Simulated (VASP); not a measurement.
# BAs in VASP: a series of runs

The runs below take BAs through single point, with PBE+D3(BJ).

Program: VASP 6.6.1. These are calculated values, not measurements. Logs are shortened: lines on timing, memory, paths and dates and some standing lists are left out, and cuts for length are marked.

**1. The cell of the first run**

The cell holds a slab with vacuum, 4 atoms: a = 3.375 Å, b = 3.375 Å, c = 17.500 Å, α = 90.00°, β = 90.00°, γ = 120.00°.

The cell was built by a generator and needn't be a form met in nature.

**2. Single point, PBE+D3(BJ)**

The input, INCAR:

```
PREC     = Accurate       # precision mode
ENCUT    = 520            # plane-wave cutoff, eV
EDIFF    = 1E-6           # SCF threshold, eV
ISMEAR   = 0              # smearing method
SIGMA    = 0.05           # smearing width, eV
LREAL    = F              # projectors in reciprocal space
LASPH    = T              # aspherical terms in the spheres
NELM     = 100            # most SCF steps
ALGO     = Fast           # electronic algorithm
ISIF     = 2              # what is computed and relaxed
LWAVE    = F              # write WAVECAR
LCHARG   = F              # write CHGCAR
LDIPOL   = T            
IDIPOL   = 3            
DIPOL    = 0.5 0.5 0.350
GGA      = PE             # functional
IVDW     = 12             # dispersion correction
NBANDS   = 16             # bands
```

The input, KPOINTS:

```
regular mesh
0
Gamma
  9 9 1
```

The input, POSCAR:

```
BAs
1.0
    3.3752581874      0.0000000000      0.0000000000
   -1.6876290937      2.9230593346      0.0000000000
    0.0000000000      0.0000000000     17.5000000000
B As
2 2
Direct
    0.3333333333      0.6666666667      0.2571428571
    1.2222222222     -0.2222222222      0.4428571429
    0.6666666667      0.3333333333      0.2571428571
    1.5555555556     -0.5555555556      0.4428571429
```

Potentials or basis: VASP PAW PBE potentials, release 64 (B, As).

On the command line:

```bash
cat potpaw_PBE.64/B/POTCAR potpaw_PBE.64/As/POTCAR > POTCAR
mpirun -np 1 vasp_std > vasp.out
```

OUTCAR:

```text
PREC = Accurate
   ENCUT = 520
   EDIFF = 1E-6
   ISMEAR = 0
   LREAL = F
   LASPH = T
   NELM = 100
   ISIF = 2
   GGA = PE
   IVDW = 12
 IVDW          = 12

 ion  position               nearest neighbor table
   1  0.333  0.667  0.257-   3 1.95   3 1.95   3 1.95
   2  0.222  0.778  0.443-   4 1.95   4 1.95   4 1.95
   3  0.667  0.333  0.257-   1 1.95   1 1.95   1 1.95
   4  0.556  0.444  0.443-   2 1.95   2 1.95   2 1.95

  LATTYP: Found a hexagonal cell.
 ALAT       =     3.3752581874
 C/A-ratio  =     5.1847885490

  Lattice vectors:

 A1 = (   3.3752581874,   0.0000000000,   0.0000000000)
 A2 = (  -1.6876290937,   2.9230593346,   0.0000000000)
 A3 = (   0.0000000000,   0.0000000000,  17.5000000000)

Analysis of symmetry for initial positions (statically):
=====================================================================
 Subroutine PRICEL returns:
 Original cell was already a primitive cell.

 Routine SETGRP: Setting up the symmetry group for a
 hexagonal supercell.

 Subroutine GETGRP returns: Found  2 space group operations
 (whereof  2 operations were pure point group operations)
 out of a pool of 24 trial point group operations.

The static configuration has the point symmetry C_1h.

Analysis of symmetry for dynamics (positions and initial velocities):
=====================================================================
 Subroutine PRICEL returns:
 Original cell was already a primitive cell.

 Routine SETGRP: Setting up the symmetry group for a
 hexagonal supercell.

 Subroutine GETGRP returns: Found  2 space group operations
 (whereof  2 operations were pure point group operations)
 out of a pool of 24 trial point group operations.

The dynamic configuration has the point symmetry C_1h.

 Subroutine INISYM returns: Found  2 space group operations
 (whereof  2 operations are pure point group operations),
 and found     1 'primitive' translations

----------------------------------------------------------------------------------------

                                     Primitive cell

  volume of cell :     172.6564

  direct lattice vectors                    reciprocal lattice vectors
     3.375258187  0.000000000  0.000000000     0.296273631  0.171053661  0.000000000
    -1.687629094  2.923059335  0.000000000     0.000000000  0.342107322  0.000000000
     0.000000000  0.000000000 17.500000000     0.000000000  0.000000000  0.057142857

  length of vectors
     3.375258187  3.375258187 17.500000000     0.342107322  0.342107322  0.057142857

  position of ions in fractional coordinates (direct lattice)
     0.333333333  0.666666667  0.257142857
[... 97 lines left out ...]
   EFERMI_NEDOS =   21; number of points for ismear=-14 and -15
   IALGO  =     68    algorithm
   IMIX   =      4    mixing-type and parameters
     AMIX     =   0.40;   BMIX     =  1.00
     AMIX_MAG =   1.60;   BMIX_MAG =  1.00
  volume/ion in A,a.u.               =      43.16       291.29
  Fermi-wavevector in a.u.,A,eV,Ry     =   0.740833  1.399972  7.467343  0.548834
  Thomas-Fermi vector in A             =   1.835330
   LORBIT       =      0    0 simple, 1 ext, 2 COOP (PROOUT), +10 PAW based schemes
   GGA     = PE    functional components
   LHFCALC =     F    Hartree Fock is set to
   AEXX    =    0.0000 exact exchange contribution
   IVDW    =    12    specifies the selected vdW correction
   LEPSILON=     F    determine dielectric tensor
   LRPA    =     F    only Hartree local field effects (RPA)
 non-spin polarized calculation
 RMM-DIIS sequential band-by-band and
 Gauss-broadening in eV      SIGMA  =   0.05
  energy-cutoff  :      520.00
  volume of cell :      172.66
 maximum number of plane-waves:      4685
 NGX is ok and might be reduce to    28
   NGX = 13   NGY = 13   NGZ = 65

 dipolmoment           0.000000      0.000000      0.003835 electrons x Angstroem

 number of electron      16.0000000 magnetization

 dipolmoment           0.000000      0.000000     -0.000270 electrons x Angstroem

 Free energy of the ion-electron system (eV)
  ---------------------------------------------------
  ext. energy  EPLUGINS =         0.00000000
  ---------------------------------------------------
  free energy    TOTEN  =       -20.96634483 eV

  energy without entropy =      -20.96634483  energy(sigma->0) =      -20.96634483

 E-fermi :  -1.1814     XC(G=0):  -4.2902

 val. band max:       -1.3781148828   @ k =  -0.2222  -0.4444   0.0000
 cond. band min:      -0.9849283972   @ k =  -0.2222  -0.4444   0.0000
 fundamental gap:      0.3931864856
 Fermi energy:        -1.1814017894

 k-point     1 :       0.0000    0.0000    0.0000
  band No.  band energies     occupation
      1     -15.7762      2.00000
      2     -15.2638      2.00000
      3      -6.6213      2.00000
      4      -4.3972      2.00000
      5      -3.2372      2.00000
      6      -3.2018      2.00000
[... 433 lines left out ...]
      3      -9.6319      2.00000
      4      -9.2554      2.00000
      5      -7.1993      2.00000
      6      -6.8684      2.00000
[... 8 lines left out ...]
     15       6.1803      0.00000
     16       6.8810      0.00000

 [... further k-points ...]

------------------------ aborting loop because EDIFF is reached ----------------------------------------

 vacuum level on the upper side and lower side of the slab       (xc-potential included)        -0.141        -0.135

 Edisp (eV)   -0.80586

 E8    (eV) :    -0.3340

  FORCE on cell =-STRESS in cart. coord.  units (eV):
  Direction    XX          YY          ZZ          XY          YZ          ZX
  --------------------------------------------------------------------------------------
  -------------------------------------------------------------------------------------
  Total      -0.00184    -0.06838     1.89369    -0.05762     0.42068    -0.72863
  in kB      -0.01705    -0.63449    17.57265    -0.53472     3.90371    -6.76142
  external pressure =        5.64 kB  Pullay stress =        0.00 kB

 VOLUME and BASIS-vectors are now :
 -----------------------------------------------------------------------------
  energy-cutoff  :      520.00
  volume of cell :      172.66
      direct lattice vectors                 reciprocal lattice vectors
     3.375258187  0.000000000  0.000000000     0.296273631  0.171053661  0.000000000
    -1.687629094  2.923059335  0.000000000     0.000000000  0.342107322  0.000000000
     0.000000000  0.000000000 17.500000000     0.000000000  0.000000000  0.057142857

 POSITION                                       TOTAL-FORCE (eV/Angst)
 -----------------------------------------------------------------------------------
     -0.00000      1.94871      4.50000        -0.102109      0.058953     -0.191955
     -0.56254      2.27349      7.75000         0.131221     -0.075761      0.244155
      1.68763      0.97435      4.50000         0.326284     -0.188380     -0.396991
      1.12509      1.29914      7.75000        -0.355397      0.205188      0.344791
 -----------------------------------------------------------------------------------
    total drift:                                0.000079     -0.000046     -0.000024

  FREE ENERGIE OF THE ION-ELECTRON SYSTEM (eV)
  ---------------------------------------------------
  free  energy   TOTEN  =       -21.7722043359 eV

  energy  without entropy=      -21.7722043354  energy(sigma->0) =      -21.77220434

 vacuum level on the upper side and lower side of the slab         3.328         3.331
```

stdout:

```text
POSCAR found type information on POSCAR B As
 POSCAR found :  2 types and       4 ions
 scaLAPACK will be used
 LDA part: xc-table for (Slater+PW92), standard interpolation
 POSCAR, INCAR and KPOINTS ok, starting setup
 FFT: planning ... GRIDC
 FFT: planning ... GRID_SOFT
 FFT: planning ... GRID
 WAVECAR not read
 entering main loop
```

Run time: 4.2 min. Hardware: 1 thread of AMD EPYC 7R43 (Zen 3), shared host; peak memory 0.31 GiB.

What came out:

- Free energy: -21.7722 eV
- Largest force: 0.547 eV/Å
- Band gap on the k mesh: 0.39 eV, direct
- Dispersion energy per atom: -0.201 eV

Forces in eV/Å, atoms in the order of the input:
```
B   -0.102  0.059 -0.192
B    0.131 -0.076  0.244
As   0.326 -0.188 -0.397
As  -0.355  0.205  0.345
```

Levels at points of the mesh, in eV from the valence-band top:
```tsv
k point	band 4	band 5	band 6	band 7	band 8	band 9	band 10	band 11	band 12	band 13
(0.00, 0.00, 0.00)	-3.02	-1.86	-1.82	-1.73	-1.69	3.28	3.73	3.77	4.35	4.41
```

**3. Single point, PBE+D3(BJ)**

The input, INCAR:

```
PREC = Accurate
ENCUT = 520
EDIFF = 1E-6
ISMEAR = 0
SIGMA = 0.05
LREAL = F
LASPH = T
NELM = 100
ALGO = Fast
ISIF = 2
LWAVE = F
LCHARG = F
LDIPOL = T
IDIPOL = 3
DIPOL = 0.5 0.5 0.357
GGA = PE
IVDW = 12
NBANDS = 16
```

KPOINTS is that of step 2.

The input, POSCAR:

```
BAs
1.0
    3.3752581874      0.0000000000      0.0000000000
   -1.6876290937      2.9230593346      0.0000000000
    0.0000000000      0.0000000000     17.5000000000
B As
2 2
Direct
    0.3333333333      0.6666666667      0.2571428571
    0.3333333333      0.6666666667      0.4571428571
    0.6666666667      0.3333333333      0.2571428571
    0.6666666667      0.3333333333      0.4571428571
```

Potentials or basis: VASP PAW PBE potentials, release 64 (B, As).

On the command line:

```bash
cat potpaw_PBE.64/B/POTCAR potpaw_PBE.64/As/POTCAR > POTCAR
mpirun -np 1 vasp_std > vasp.out
```

It took 1.8 min on 1 thread of AMD EPYC 7R43 (Zen 3), shared host; peak memory 0.29 GiB.

Results (log left out):

| Quantity | Value |
| --- | --- |
| Free energy | -21.8250 eV |
| Largest force | 0.295 eV/Å |
| Band gap on the k mesh | 0.52 eV, indirect (least direct gap 0.65 eV) |
| Dispersion energy per atom | -0.192 eV |

Forces in eV/Å, atoms in the order of the input:
```
B    0.000  0.000 -0.209
B    0.000  0.000  0.209
As   0.000  0.000 -0.295
As   0.000  0.000  0.295
```

Levels at points of the mesh, in eV from the valence-band top:
| k point | band 4 | band 5 | band 6 | band 7 | band 8 | band 9 | band 10 | band 11 | band 12 | band 13 |
| --- | --- | --- | --- | --- | --- | --- | --- | --- | --- | --- |
| (0.00, 0.00, 0.00) | -3.20 | -1.70 | -1.70 | -1.57 | -1.57 | 3.39 | 3.77 | 3.94 | 4.43 | 4.58 |
